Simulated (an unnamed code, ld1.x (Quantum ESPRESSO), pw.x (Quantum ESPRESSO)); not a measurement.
# pw.x on bcc Ba: one setting changed

Potential: PAW, ld1.x (Quantum ESPRESSO) 7.5, PBE; core [Kr] 4d10, reference 5s2 5p6 5d0 6s1.75 6p0.25; waves: 5s (bound): rcut 2.25, rcutus 2.90 bohr; 6s (bound): rcut 2.25, rcutus 2.90 bohr; 5p (bound): rcut 3.25, rcutus 3.90 bohr; 6p (bound): rcut 3.25, rcutus 3.90 bohr; 5d (bound, empty): rcut 3.65, rcutus 4.45 bohr; 5d channel at 2.55 Ry: rcut 3.65, rcutus 4.45 bohr; local part: all-electron potential smoothed inside 3.85 bohr (lloc = -1); core correction: Bessel-smoothed model core inside 1.80 bohr; augmentation: PSQ, inside the norm-conserving radii.

The reference run (k-mesh 9³, cutoffs 40/320 Ry, Fermi–Dirac 0.01 Ry, mixing_beta 0.4, conv_thr 1e-9, no spin) gives 0.11 GPa at 63.608 Å³/atom, where all-electron LAPW gives 0.01 GPa. This run, with its own iteration cap, changes ecutwfc to 5, a wrong or extreme entry chosen on purpose.

```
&control
  calculation='scf', prefix='x', pseudo_dir='./', outdir='./tmp', tstress=.true., disk_io='none'
/
&system
  ibrav=0, nat=1, ntyp=1, ecutwfc=5, ecutrho=320, nbnd=12,
  occupations='smearing', smearing='fd', degauss=0.01
/
&electrons
  conv_thr=1e-09, mixing_beta=0.4, electron_maxstep=70
/
ATOMIC_SPECIES
Ba 1.0 Ba.UPF
CELL_PARAMETERS angstrom
  -2.51468688 2.51468688 2.51468688
  2.51468688 -2.51468688 2.51468688
  2.51468688 2.51468688 -2.51468688
ATOMIC_POSITIONS crystal
Ba 0.0000 0.0000 0.0000
K_POINTS automatic
9 9 9 0 0 0
```

```bash
pw.x < Ba.scf.in > Ba.scf.out
```

How does the run end?

It converges in 6 iterations; the free energy moves by +1.29 eV/atom and the pressure by -3.49 GPa. The result is not a property of the crystal.

```
Message from routine setup:
     using ibrav=0 with symmetry is DISCOURAGED, use correct ibrav instead
     lattice parameter (alat)  =       8.2308  a.u.
     unit-cell volume          =     429.2481 (a.u.)^3
     number of electrons       =        10.00
     number of Kohn-Sham states=           12
     kinetic-energy cutoff     =       5.0000  Ry
     charge density cutoff     =     320.0000  Ry
     scf convergence threshold =      1.0E-09
     Exchange-correlation= SLA  PW   PBX  PBC
     number of k points=    35  Fermi-Dirac smearing, width (Ry)=  0.0100
     iteration #  1     ecut=     5.00 Ry     beta= 0.40
     total energy              =    -436.08970990 Ry
     estimated scf accuracy    <       0.00501623 Ry
     iteration #  2     ecut=     5.00 Ry     beta= 0.40
     total energy              =    -436.08945712 Ry
     estimated scf accuracy    <       0.00155564 Ry
     iteration #  3     ecut=     5.00 Ry     beta= 0.40
     total energy              =    -436.08965707 Ry
     estimated scf accuracy    <       0.00006758 Ry
     iteration #  4     ecut=     5.00 Ry     beta= 0.40
     total energy              =    -436.08967020 Ry
     estimated scf accuracy    <       0.00000435 Ry
     iteration #  5     ecut=     5.00 Ry     beta= 0.40
     total energy              =    -436.08966977 Ry
     estimated scf accuracy    <       0.00000515 Ry
     iteration #  6     ecut=     5.00 Ry     beta= 0.40
     the Fermi energy is     5.9609 ev
!    total energy              =    -436.08967049 Ry
     estimated scf accuracy    <          6.2E-10 Ry
     smearing contrib. (-TS)   =      -0.00740488 Ry
     The total energy is F=E-TS. E is the sum of the following terms:
     one-electron contribution =     -11.27573737 Ry
     hartree contribution      =       9.71624892 Ry
     xc contribution           =     -13.28127606 Ry
     ewald contribution        =     -38.29103778 Ry
     one-center paw contrib.   =    -382.95046332 Ry
     convergence has been achieved in   6 iterations
          total   stress  (Ry/bohr**3)                   (kbar)     P=      -33.80
     Message from routine punch:
     Nothing written, as per user request (disk_io='none')
```

The run took about 6.3 s on one core of a shared host (Neoverse-V1, 32 threads, 247 GiB, load 22).
